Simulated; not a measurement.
Property card for Mg$_{5}$NiS$_{6}$

The calculation used DFT PBE, scalar-relativistic, plane waves, PAW.

Plane waves to 420 eV, a k mesh through Γ of 6×6×6 on the computed 12-atom cell and Gaussian smearing (0.02 eV); collinear spin from starting moments 0.0 0.0 0.0 0.0 0.0 1.5 0.0 0.0 0.0 0.0 0.0 0.0 μB.

The structure is relaxed at this level of theory with its symmetry kept, and needn't be the ground state of this composition.

```cif
data_structure
_symmetry_space_group_name_H-M 'P 1'
_symmetry_Int_Tables_number 1
_cell_length_a 6.2862
_cell_length_b 6.2862
_cell_length_c 6.0841
_cell_angle_alpha 90.000
_cell_angle_beta 90.000
_cell_angle_gamma 120.000
_cell_volume 208.21
loop_
_atom_site_label
_atom_site_type_symbol
_atom_site_fract_x
_atom_site_fract_y
_atom_site_fract_z
_atom_site_occupancy
Mg1 Mg 0.33333 0.66667 0.00000 1
Mg2 Mg 0.00000 0.00000 0.00000 1
Mg3 Mg 0.66667 0.33333 0.00000 1
Mg4 Mg 0.33333 0.66667 0.50000 1
Mg5 Mg 0.66667 0.33333 0.50000 1
Ni1 Ni 0.00000 0.00000 0.50000 1
S1 S 0.32638 0.00000 0.25665 1
S2 S 0.00000 0.32638 0.25665 1
S3 S 0.67362 0.67362 0.25665 1
S4 S 0.67362 0.00000 0.74335 1
S5 S 0.32638 0.32638 0.74335 1
S6 S 0.00000 0.67362 0.74335 1
```

| Property | Result |
| --- | --- |
| Space group | P-31m (No. 162) |
| Volume per atom | 17.35 Å³ |
| Formation energy from the elements' standard states (uncorrected) | -1.168 eV/atom |
| Kohn–Sham band gap | 0.60 eV, indirect from A to L |
| Orbital (Löwdin) character of the top 1 eV of the valence band | S 3p 56 %, Ni 3d 41 % |
| Orbital (Löwdin) character of the lowest 1 eV of the conduction band | Ni 3d 62 %, S 3p 31 % |
| Electron masses at the edge by direction of the standard setting (m_e; one valley, along these axes only; no spin-orbit coupling) | x: 4.6; y: 2.2; z: 0.73 |
| Hole masses at the edge by direction of the standard setting (m_e; one valley, along these axes only; no spin-orbit coupling) | x: 1.4, 0.35; y: 1.4, 0.35; z: 0.70, 0.70 |
| Total moment | 2.00 μB per cell |
| Moment by site (μB) | Ni6 1.34, S7 0.07, S8 0.07, S9 0.07, S10 0.07, S11 0.07, S12 0.07 |

Only this magnetic start was tried.

Another cell of Mg5NiS6 relaxed alike, in P4/mmm, lies 22 meV/atom lower, so this cell isn't the stable form at this level.

The cell was found from a structure generator's guess, not taken from experiment. Kohn–Sham gaps at this level usually fall short of measured ones. Löwdin shares on free-atom orbitals overweight diffuse shells in the empty bands.

Timing: 3 of the runs behind this (inputs of 12 atoms) took 2.7 to 5.4 min of wall time each, on one thread of Arm Neoverse V2. Launch command: `dft run input.yaml --threads 1 --pin off --max-ram 2560MiB --backend cpu --events-out ev --progress --plain --runs-dir out`. The hosts were shared with other jobs. The program was a development build.
